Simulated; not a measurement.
The calculation used DFT PBE, scalar-relativistic, plane waves, PAW. Settings: cutoff 420 eV, Γ-centred meshes spaced at most about 0.3 Å⁻¹, and about 0.25 Å⁻¹ or finer for metals (2π included), Gaussian smearing. No spin polarisation.

All energies are static (0 K, no zero-point motion).

Problem. Which of these relaxed structures of Lu2Sc3N is the lowest in energy?
A.

Space group P6/mmm (No. 191). a = 5.645 Å, b = 5.645 Å, c = 5.820 Å, α = 90.00°, β = 90.00°, γ = 120.00°
```tsv
atom	site	symmetry	x	y	z
Lu	2c	-6m2	0.3333	0.6667	0.0000
Sc	3g	mmm	0.5000	0.0000	0.5000
N	1a	6/mmm	0.0000	0.0000	0.0000
```

B.

Space group P6/mmm (No. 191). a = 5.155 Å, b = 5.155 Å, c = 5.751 Å, α = 90.00°, β = 90.00°, γ = 120.00°
```
atom  site  symmetry       x       y       z
  Lu    2d      -6m2  0.3333  0.6667  0.5000
  Sc    2c      -6m2  0.3333  0.6667  0.0000
  Sc    1a     6/mmm  0.0000  0.0000  0.0000
   N    1b     6/mmm  0.0000  0.0000  0.5000
```

C.

Space group P-6m2 (No. 187). a = 4.010 Å, b = 4.010 Å, c = 9.553 Å, α = 90.00°, β = 90.00°, γ = 120.00°
```csv
atom,site,symmetry,x,y,z
Lu,2i,3m.,0.6667,0.3333,0.2538
Sc,1b,-6m2,0.0000,0.0000,0.5000
Sc,1c,-6m2,0.3333,0.6667,0.0000
Sc,1d,-6m2,0.3333,0.6667,0.5000
N,1a,-6m2,0.0000,0.0000,0.0000
```

Solution. C. The next of these, B, lies 275 meV/atom higher. Counting Lu or Sc atoms around N (for each partner element, those within 1.25 times its shortest distance or 1.15 times the sum of covalent radii, where it is the nearest in units of that sum or under 1.3; a plus sign parts groups by distance over the sum of covalent radii; the shortest distance is added where it exceeds 1.18 times the sum of covalent radii): C has N 3+6; B has N 8; A has N 6 from 3.3 Å. All come from invented guesses. Even the lowest of the cells shown lies +0.49 eV/atom against the elements.

Cells relaxed within their symmetry can be saddle points. Some structure types and database cells were kept out of the candidates from the start, so a known form may be missing.
